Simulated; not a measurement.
Relaxed sheet of ZrIBr (a trial structure of the 1T type), cell area A = 11.202 Å²:

```xyz
3
Lattice="3.5966 0.0000 0.0000 -1.7983 3.1147 0.0000 0.0000 0.0000 32.0000" Properties=species:S:1:pos:R:3 pbc="T T F"
Zr    0.0000    0.0000   16.0655
Br    0.0000    2.0765   17.9279
I     1.7983    1.0382   14.0066
```

Level of theory: DFT PBE+D3(BJ), scalar-relativistic, plane waves, PAW. Settings: cutoff 420 eV, Γ-centred mesh 15×15×1 on the computed 3-atom cell, Gaussian smearing of 0.10 eV; no spin polarisation. No periodic images along c.

Under biaxial strain, atoms relaxed, stress positive in compression; ΔE is the free energy at this smearing, of which the stress is the derivative:

```csv
strain (%),σxx (N/m),σyy (N/m),ΔE (meV/cell),thickness (Å)
-2,1.841,1.841,24.37,3.979
+2,-1.429,-1.429,21.11,3.862
```

(1) Which in-plane elastic constants follow from the stresses?

(2) Do the energies agree?

(3) The unstrained thickness between the outer atoms is 3.921 Å. How does it respond?

## Answers

(1) With εxx = εyy = ε the tension along x is (C11 + C12)ε. The central difference gives C11 + C12 = (1.841 − (-1.429))/0.04 = 81.8 N/m and C22 + C12 = 81.8 N/m. The layer modulus for a change of area, (C11 + C22 + 2C12)/4, is 40.9 N/m.

(2) The second difference [ΔE(−ε) + ΔE(+ε)]/(A·ε²) = (24.37 + 21.11) meV/(11.202 Å² × 0.0004) × 16.02 N/m per eV/Å² = 162.6 N/m should equal C11 + C22 + 2C12 = 163.5 N/m; they differ by 0.5 %, so the two routes agree. The stress in compression and in tension differ in size because of the third-order constants.

(3) d ln t/dε = (3.862 − 3.979)/(3.921 × 0.04) = -0.75: the sheet thins as it is stretched, as its bonds turn towards the plane.

Wall time of the runs with 3 atoms in the input, where recorded: PBE+D3(BJ) relaxation (5 runs), 76 s to 2.1 min each; PBE+D3(BJ) cell relaxation, 1.7 min. They ran on one thread (processor not recorded). This isn't a like-for-like benchmark. The program was a development build.
